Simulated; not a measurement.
The calculation used DFT PBE, scalar-relativistic, plane waves, PAW. Settings: cutoff 420 eV, Γ-centred meshes spaced at most about 0.3 Å⁻¹, and about 0.25 Å⁻¹ or finer for metals (2π included), Gaussian smearing. No spin polarisation.

Temperature and zero-point effects are left out.

Question: Order these relaxed structures of HfAl3N4 by energy, lowest first, with the energy over the lowest of them.
A.

```cif
data_structure
_symmetry_space_group_name_H-M 'Pm-3m'
_symmetry_Int_Tables_number 221
_cell_length_a 4.2724
_cell_length_b 4.2724
_cell_length_c 4.2724
_cell_angle_alpha 90.000
_cell_angle_beta 90.000
_cell_angle_gamma 90.000
_cell_volume 77.98
loop_
_atom_site_label
_atom_site_type_symbol
_atom_site_symmetry_multiplicity
_atom_site_Wyckoff_symbol
_atom_site_fract_x
_atom_site_fract_y
_atom_site_fract_z
_atom_site_occupancy
Hf1 Hf 1 b 0.50000 0.50000 0.50000 1
Al1 Al 3 d 0.00000 0.00000 0.50000 1
N1 N 3 c 0.50000 0.50000 0.00000 1
N2 N 1 a 0.00000 0.00000 0.00000 1
```

B.

```cif
data_structure
_symmetry_space_group_name_H-M 'P4/mmm'
_symmetry_Int_Tables_number 123
_cell_length_a 3.0147
_cell_length_b 3.0147
_cell_length_c 8.4698
_cell_angle_alpha 90.000
_cell_angle_beta 90.000
_cell_angle_gamma 90.000
_cell_volume 76.98
loop_
_atom_site_label
_atom_site_type_symbol
_atom_site_symmetry_multiplicity
_atom_site_Wyckoff_symbol
_atom_site_fract_x
_atom_site_fract_y
_atom_site_fract_z
_atom_site_occupancy
Hf1 Hf 1 d 0.50000 0.50000 0.50000 1
Al1 Al 2 g 0.00000 0.00000 0.76556 1
Al2 Al 1 c 0.50000 0.50000 0.00000 1
N1 N 1 a 0.00000 0.00000 0.00000 1
N2 N 2 h 0.50000 0.50000 0.23191 1
N3 N 1 b 0.00000 0.00000 0.50000 1
```

C.

```cif
data_structure
_symmetry_space_group_name_H-M 'P-6m2'
_symmetry_Int_Tables_number 187
_cell_length_a 2.9380
_cell_length_b 2.9380
_cell_length_c 10.4396
_cell_angle_alpha 90.000
_cell_angle_beta 90.000
_cell_angle_gamma 120.000
_cell_volume 78.04
loop_
_atom_site_label
_atom_site_type_symbol
_atom_site_symmetry_multiplicity
_atom_site_Wyckoff_symbol
_atom_site_fract_x
_atom_site_fract_y
_atom_site_fract_z
_atom_site_occupancy
Hf1 Hf 1 e 0.66667 0.33333 0.00000 1
Al1 Al 1 f 0.66667 0.33333 0.50000 1
Al2 Al 2 h 0.33333 0.66667 0.74297 1
N1 N 2 g 0.00000 0.00000 0.62151 1
N2 N 2 g 0.00000 0.00000 0.13907 1
```

Answer: B (0 meV/atom), A (113 meV/atom), C (305 meV/atom). Forms: B P4/mmm; A Pm-3m; C P-6m2. Counting N atoms around Al and Hf (those within 1.25 times the shortest such distance or 1.15 times the sum of covalent radii): B has Hf 6, Al 6; A has Hf 6, Al 6; C has Hf 6, Al 6. All come from invented guesses. The lowest form computed isn't among them: it has Hf and Al ordered on zinc blende sites, space group P-4m2 (No. 115), 11.8 Å³/atom and lies 84 meV/atom below the best shown.

These runs have no spin–orbit coupling, which can matter for Hf. A magnetic state wasn't ruled out in cells without spin, among them P4/mmm, Pm-3m, P-6m2. Cells relaxed within their symmetry can be saddle points. Some candidate types were left out of the draw beforehand, so a known form may be missing.
